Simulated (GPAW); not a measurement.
Write an ASE script for GPAW 26.7.0 that does the following.

```
Task                : single point
Functional          : PBE
Potentials or basis : GPAW PAW data sets (gpaw-data 1.2.1)
Cutoff              : 450 eV
Basis               : pw
k mesh              : 7 × 7 × 7
Occupations         : fermi-dirac, width 0.05 eV
Spin                : no spin polarisation
Maxiter             : 120
Convergence         : default
```

PtS:

```xyz
2
Lattice="0.0000 2.8954 2.8954 2.8954 0.0000 2.8954 2.8954 2.8954 0.0000" Properties=species:S:1:pos:R:3 pbc="T T T"
Pt    0.0000    0.0000    0.0000
S     1.4477    1.4477    1.4477
```

The cell comes from a database or a generator and needn't be the stable form of this composition.

The input as run:

run.py

```python
from ase import Atoms
from ase.dft.bandgap import bandgap
from ase.io import write
from ase.units import GPa
from gpaw import GPAW, PW

atoms = Atoms(['Pt', 'S'],
              cell=[[0.0, 2.89540833, 2.89540833],
                    [2.89540833, 0.0, 2.89540833],
                    [2.89540833, 2.89540833, 0.0]],
              scaled_positions=[[0.0, 0.0, 0.0],
                                [0.25, 0.25, 0.25]],
              pbc=True)

calc = GPAW(mode=PW(450),
            xc='PBE',
            kpts={'size': (7, 7, 7), 'gamma': True},
            occupations={'name': 'fermi-dirac', 'width': 0.05},
            nbands=22,
            maxiter=120,
            txt='gpaw.txt')
atoms.calc = calc
energy = atoms.get_potential_energy()
forces = atoms.get_forces()
stress = atoms.get_stress()
calc.write('gs.gpw')
write('result.traj', atoms)
print(f'Energy: {energy:.6f} eV')
print('Forces (eV/A):')
print(forces.round(4))
print('Stress (GPa):', (stress / GPa).round(3))
print('Fermi level:', round(calc.get_fermi_level(), 4), 'eV')
print(f'Gap: {bandgap(calc)[0]:.4f} eV, direct: {bandgap(calc, direct=True)[0]:.4f} eV')
```

Potentials or basis: GPAW PAW data sets (gpaw-data 1.2.1), pw.

Command:

```console
$ OMP_NUM_THREADS=1 python run.py
```

It gave:

```json
{"Pressure": "-13.6 GPa", "Band gap on the k mesh": "none (metal or under the smearing width)"}
```

Caveat: the cutoff is short for stress and forces, so pressures can be off by a GPa or more.

Wall time 9.3 s on 1 thread of Arm Neoverse V2 (shared host), peak memory 0.14 GiB.
